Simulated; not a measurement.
Nuclear-site quantities of LiAg as the cell is scaled

```
CELL_PARAMETERS angstrom
2.87813 0.00000 0.00000
0.00000 2.87813 0.00000
0.00000 0.00000 3.45873
ATOMIC_POSITIONS crystal
Ag 0.00000 0.00000 0.00000
Li 0.50000 0.50000 0.50000
```

Atoms are numbered in the order listed.

The structure comes from a relaxation in the same program, started in the L10 type, and has space group P4/mmm. Whether it is a known phase or the ground state wasn't checked.

Level of theory: DFT, LDA, all-electron PAW with datasets made for the crystal, scalar-relativistic.

Settings: a Γ-centred 14×14×11 k mesh, Fermi–Dirac smearing of 0.08 eV, cutoff 260 eV (chosen by the program for this cell), no spin polarisation.

The contact density is the mean electron density over the nuclear volume; its changes follow the s electrons' response to bonding and compression. Changes below are taken from the unscaled cell, where it is 944570 e/Å³ at Ag1, 91.6399 e/Å³ at Li2.

The datasets are made afresh for each cell, so very small changes are uncertain.

Question: Does compression raise or lower the contact density at Ag1?

Answer: It raises it, by 8.15 e/Å³ over the whole range.

Question: Tabulate the changes with volume.

Answer: 
```json
{"V/V(cell)": "0.9405", "P (GPa)": "4.3", "Δρ(0) Ag1 (e/Å³)": "4.38", "Δρ(0) Li2 (e/Å³)": "0.06"}
{"V/V(cell)": "1.0000", "P (GPa)": "0.0", "Δρ(0) Ag1 (e/Å³)": "0.00", "Δρ(0) Li2 (e/Å³)": "0.00"}
{"V/V(cell)": "1.0600", "P (GPa)": "-3.1", "Δρ(0) Ag1 (e/Å³)": "-3.77", "Δρ(0) Li2 (e/Å³)": "-0.05"}
```

Cost: 3 timed runs behind this (inputs of 2 atoms) needed 28 to 41 s of wall time each, on one thread of Intel Xeon at 2.5 GHz (Skylake/Cascade Lake). Launch command: `dft run input.yaml --threads 1 --pin off --max-ram 2048MiB --backend cpu --events-out ev --progress --plain --runs-dir out`. The hosts were shared with other jobs. The program was a development build.
